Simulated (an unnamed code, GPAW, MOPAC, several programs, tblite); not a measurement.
What each method gives for CaFCl (Janus 1T monolayer)

CaFCl (Janus 1T monolayer), relaxed with r2SCAN in the unnamed code, was computed with several methods. In-plane lattice: a = 3.776 Å, b = 3.776 Å, γ = 120.0°; thickness between the outer nuclei 2.42 Å. Around Ca lie 3 F at 2.34 Å and 3 Cl at 2.68 Å; around F lie 3 Ca at 2.34 Å; around Cl lie 3 Ca at 2.68 Å. Values at 0 K without nuclear motion; spin polarisation is off, and the phase may be a hypothetical one.

```cif
data_structure
_symmetry_space_group_name_H-M 'P 1'
_symmetry_Int_Tables_number 1
_cell_length_a 3.7765
_cell_length_b 3.7765
_cell_length_c 29.5385
_cell_angle_alpha 90.000
_cell_angle_beta 90.000
_cell_angle_gamma 120.000
_cell_volume 364.83
loop_
_atom_site_label
_atom_site_type_symbol
_atom_site_fract_x
_atom_site_fract_y
_atom_site_fract_z
_atom_site_occupancy
Ca1 Ca 0.00000 0.00000 0.31271 1
F1 F 0.33333 0.66667 0.34158 1
Cl1 Cl 0.66667 0.33333 0.25977 1
```
The sheet repeats along a and b alone.

Gaps and times are for a single point on this cell. Times are rough, from shared hosts (Arm Neoverse V1), and each method has its own mesh and cell size. PM6 (MOPAC), PM7 (MOPAC), GFN1-xTB (tblite), GFN2-xTB (tblite) treat a cluster of cells at its zone centre, which samples few k points: where these miss a band edge, the gap comes out too large for that reason alone. Gaps from k meshes are read at a limited set of points (mesh, symmetry points, PBE's band edges), so each method's own least gap may be somewhat smaller. xTB and the PM methods were fitted mostly to molecules, and can miss a solid's gap by electronvolts. Minimal bases can be far off for gaps. GLLB-SC's gap includes the derivative discontinuity. d marks a direct gap, i an indirect one (no mark: not told apart), a dash a value that wasn't computed or didn't pass its checks.

```
                              method              kind  gap (eV)  atoms computed  processor time
                         PM6 (MOPAC)    semi-empirical      9.15              27               -
                         PM7 (MOPAC)    semi-empirical      6.41              27               -
                   GFN1-xTB (tblite)     tight binding      3.13              27               -
                   GFN2-xTB (tblite)     tight binding      3.51              27               -
light PBE (260 eV and a coarse mesh)  light plane-wave    4.90 d               3           4.1 s
              PBE/single zeta (GPAW)       small basis    5.13 d               3               -
                                 PBE         semilocal    4.93 d               3            16 s
                              r2SCAN         semilocal    5.64 d               3            41 s
                      GLLB-SC (GPAW)   model potential     10.21               3               -
```

Against r2SCAN (5.64 eV) and with closed or daggered gaps left aside, the nearest gap at the points sampled is that of PBE/single zeta (GPAW) (-0.51 eV) and the farthest that of GLLB-SC (GPAW) (+4.57 eV). r2SCAN is only a yardstick of convenience: semilocal gaps usually lie below measured ones, which GLLB-SC and hybrids aim to mend.
